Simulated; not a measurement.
**AlCd: convergence with k mesh**

The system is AlCd.

```
CELL_PARAMETERS angstrom
1.46802 0.84756 4.81842
-1.46802 0.84756 4.81842
0.00000 -1.69513 4.81842
ATOMIC_POSITIONS crystal
Al 0.00565 0.99211 0.00344
Cd 0.51433 0.50236 0.50171
```

The cell was built by a generator and needn't be a form met in nature.

The cell isn't the ideal one: atoms moved at random, drawn with an rms of 0.05 Å.

- Program: an electronic-structure code
- Task: convergence study
- Functional: r2SCAN
- Potentials or basis: built-in PAW
- Cutoff: 500 eV (not typed: the program's choice for these potentials)
- k mesh: 3 × 3 × 3
- Occupations: fermi-dirac, width 0.1 eV
- Spin: no spin polarisation

These are the settings of the first run; the series varies k mesh, with any setting tied to it.

Hardware: 2 threads of Arm Neoverse V2 (shared host).

Question: The values tried are 3 × 3 × 3, 4 × 4 × 4, 5 × 5 × 5, 6 × 6 × 6, 8 × 8 × 8, 9 × 9 × 9, 12 × 12 × 12, 14 × 14 × 14, 17 × 17 × 17, loosest first. From which on does the largest force stay within 0.005 eV/Å of the tightest run that finished?

Answer: From 9 × 9 × 9 on.

```tsv
k mesh	energy less the tightest run, at zero smearing (meV/atom)	pressure (GPa)	largest force (eV/Å)	SCF cycles	CPU time (s)	peak memory (GiB)
3 × 3 × 3	214.02	6.06	0.321	8	3.8	0.36
4 × 4 × 4	176.32	4.16	0.473	8	5.3	0.39
5 × 5 × 5	-60.59	5.47	0.466	8	7.4	0.42
6 × 6 × 6	-38.64	5.50	0.406	8	12	0.46
8 × 8 × 8	23.56	5.48	0.456	8	25	0.56
9 × 9 × 9	-13.86	5.42	0.440	8	38	0.63
12 × 12 × 12	5.73	5.47	0.444	7	81	0.95
14 × 14 × 14	1.63	5.44	0.440	7	130	1.3
17 × 17 × 17	0.00	5.41	0.443	7	230	2
```

Against the tightest run, the pressure stays within 0.1 GPa from 5 × 5 × 5 on. Not settled before the last step: the energy (to 1 meV/atom). Meshes of other sizes hit other points, so gaps and Fermi surfaces needn't settle smoothly. The tightest run that finished is the yardstick and may itself not be fully converged.

Caveat, for the tightest run too: the PAW data sets come from PBE, with cores solved anew for the run's functional, which leaves a small shift of forces and pressure.
